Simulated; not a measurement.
Is this structure of NaAlB₂Cl₆ stable?

Atoms and cell were relaxed at zero pressure (20.5 % in volume from the start). The relaxed cell:

```
Al B Cl Na
1.0
     0.00000    4.93757    4.93757
     4.93757    0.00000    4.93757
     4.93757    4.93757    0.00000
Al B Cl Na
1 2 6 1
Cartesian
  4.9376 4.9376 4.9376
  2.4688 2.4688 2.4688
  7.4064 7.4064 7.4064
  2.6288 4.9376 4.9376
  4.9376 2.6288 4.9376
  7.2464 4.9376 4.9376
  4.9376 7.2464 4.9376
  4.9376 4.9376 2.6288
  4.9376 4.9376 7.2464
  0.0000 0.0000 0.0000
```

Space group Fm-3m (No. 225); conventional cell a = 9.875 Å, b = 9.875 Å, c = 9.875 Å, α = 90.00°, β = 90.00°, γ = 90.00°.

Method: PBE, PAW datasets, plane waves to 420 eV, 5×5×5 Γ-centred mesh, fermi-dirac occupations of width 0.100 eV. Spin: none; no U, no spin-orbit coupling.

Problem. What is its formation energy?

Solution. -0.096 eV an atom at 0 K against the elements' lowest computed crystals and the free molecules of gases, with no empirical correction.

Problem. Does it lie on the convex hull?

Solution. Among the phases that we computed and relaxed alike, the lowest mixture with other formulas is 13 % B + 27 % BCl₃ + 60 % NaAlCl4 (shares of atoms). The cell lies 1201 meV an atom above it, so it would gain by splitting into them.

The start was: a known structure type with other elements put in, at an estimated volume. An invented cell need not be a known compound.

Caveats: differences under 20 meV an atom lie within the error of meshes and cutoff; the relaxation keeps the start's symmetry, so a distorted cell may lie lower.

The run behind this (10 atoms in its input) took 26 s on 2 threads (processor not recorded). Launch command: `dft run input.yaml --threads 2 --pin off --max-ram 2560MiB --backend cpu --events-out ev --progress --plain --runs-dir out`. The program was a development build.
